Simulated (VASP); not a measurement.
# C: terms of the propagated Hamiltonian

C, Fd-3m (no. 227), 2 atoms in the cell. PBE, TDDFT by time evolution; PAW potentials C_GW (PBE set).

## Input

INCAR.step1:
```
SYSTEM = C
  PREC = Accurate
  ENCUT = 420
  ISMEAR = 0
  SIGMA = 0.02
  EDIFF = 1E-8
  LASPH = .True.
  KPAR = 4
  LWAVE = .False.
  LCHARG = .False.
  LEPSILON = .True.
  LRPA = .True.
```

INCAR.step2:
```
SYSTEM = C
  PREC = Accurate
  ENCUT = 420
  ISMEAR = 0
  SIGMA = 0.02
  EDIFF = 1E-7
  LASPH = .True.
  KPAR = 4
  LWAVE = .True.
  LCHARG = .False.
  LOPTICS = .True.
  ALGO = Normal
  NBANDS = 16
  NEDOS = 2000
  CSHIFT = 0.1
  GGA = PE
```

INCAR.step3:
```
SYSTEM = C
  PREC = Accurate
  ENCUT = 420
  ISMEAR = 0
  SIGMA = 0.02
  LASPH = .True.
  KPAR = 4
  LWAVE = .False.
  LCHARG = .False.
  ALGO = TIMEEV
  NBANDS = 16
  NBANDSO = 4
  NBANDSV = 8
  IEPSILON = 1
  NELM = 1000
  CSHIFT = 0.2
  OMEGAMAX = 20
  LHARTREE = .True.
  LADDER = .False.
  LFXC = .True.
  ISTART = 1
  GGA = PE
```

INCAR.step4, as INCAR.step3 but for:
```
- LHARTREE = .True.
- LFXC = .True.
+ LHARTREE = .False.
+ LFXC = .False.
```

INCAR.step5, as INCAR.step4 but for:
```
- LHARTREE = .False.
+ LHARTREE = .True.
```

INCAR.step6, as INCAR.step5 but for:
```
- NELM = 1000
- CSHIFT = 0.2
- LFXC = .False.
+ NELM = 2000
+ CSHIFT = 0.1
+ LFXC = .True.
```

INCAR.step7, as INCAR.step6 but for:
```
- NELM = 2000
- CSHIFT = 0.1
- LADDER = .False.
- LFXC = .True.
+ NELM = 1000
+ CSHIFT = 0.2
+ LADDER = .True.
+ LFXC = .False.
+ LHFCALC = .True.
+ LMODELHF = .True.
+ AEXX = 0.1808
+ HFSCREEN = 1.7
```

KPOINTS.step1:
```
k-points
0
Gamma
  13 13 13
```

KPOINTS.step2:
```
k-points
0
Gamma
  4 4 4
```

POSCAR:
```
C
1.0
    0.0000000000      1.7833700000      1.7833700000
    1.7833700000      0.0000000000      1.7833700000
    1.7833700000      1.7833700000      0.0000000000
C
2
Direct
    0.7500000000      0.7500000000      0.7500000000
    0.5000000000      0.5000000000      0.5000000000
```

Commands (each step's output is kept before the next begins):
```
cat potpaw_PBE.64/C_GW/POTCAR > POTCAR
cp INCAR.step1 INCAR
cp KPOINTS.step1 KPOINTS
mpirun -np 4 vasp_std > vasp.out
rm WAVECAR CHG
cp INCAR.step2 INCAR
cp KPOINTS.step2 KPOINTS
mpirun -np 4 vasp_std > vasp.out
cp INCAR.step3 INCAR
mpirun -np 4 vasp_std > vasp.out
cp INCAR.step4 INCAR
mpirun -np 4 vasp_std > vasp.out
cp INCAR.step5 INCAR
mpirun -np 4 vasp_std > vasp.out
cp INCAR.step6 INCAR
mpirun -np 4 vasp_std > vasp.out
cp INCAR.step7 INCAR
mpirun -np 4 vasp_std > vasp.out
```

## Result

- Direct gap on the mesh (eV): 5.56
- Gap on the mesh (eV): 4.41
- Bands: 16

One ground state, settings moved in the last step alone:

| Settings | ε at zero frequency | Time (s) |
|---|---|---|
| LOPTICS | 7.54 | 3 |
| LHARTREE and LFXC on | 6.95 | 61 |
| LHARTREE and LFXC off (independent particles) | 7.04 | 7 |
| LHARTREE on alone, with the same result (the density and its full potential are propagated either way) | 6.95 | 64 |
| LHARTREE and LFXC on, CSHIFT 0.1 and more steps | 6.95 | 129 |
| model screening (ladder) | 7.00 | 1104 |

AEXX = 0.1808 is one over the ε of the first step (5.5).

Limits: The 4×4×4 mesh is coarse for a spectrum: peaks stand apart that a denser mesh merges, and ε at zero frequency comes out too high; the pairs hold 4 valence and 8 conduction bands, and what lies beyond is missing from ε.

VASP 6.6.1 took 1397 s on 4 cores (AMD EPYC 7R43 (Zen 3)), a shared host.
